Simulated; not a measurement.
KH$_{2}$Cl$_{3}$ (Imm2) at 2 levels of theory

One geometry, relaxed with PBE; plane waves with PAW potentials, scalar-relativistic. No spin polarisation. Gaps are the least over mesh and band path; pressure is positive in compression.

```
CELL_PARAMETERS angstrom
-2.35750 5.22461 3.12273
2.35750 -5.22461 3.12273
2.35750 5.22461 -3.12273
ATOMIC_POSITIONS crystal
K 0.54814 0.04814 0.50000
H 0.21893 0.10479 0.11414
H 0.99065 0.10479 0.88586
Cl 0.47746 0.29058 0.18688
Cl 0.10370 0.29058 0.81312
Cl 0.87912 0.87912 0.00000
```

| level | cutoff (eV) | k mesh | gap (eV) | pressure (GPa) |
| --- | --- | --- | --- | --- |
| PBE | 420 | 6×6×6 | 5.55 | 0.0 |

Question: What comes out on the same cell with r2SCAN?

Answer:
| level | cutoff (eV) | k mesh | gap (eV) | pressure (GPa) |
| --- | --- | --- | --- | --- |
| r2SCAN | 500 | 6×6×6 | 6.22 | -0.9 |

The cell was found from a proposed guess, not taken from experiment.

Run times: 4 of the runs behind this (inputs of 6 atoms) took 28 s to 2.5 min of wall time each, on one thread of Intel Xeon Platinum 8488C (Sapphire Rapids). The hosts were shared, so the times are rough. The program was a development build.
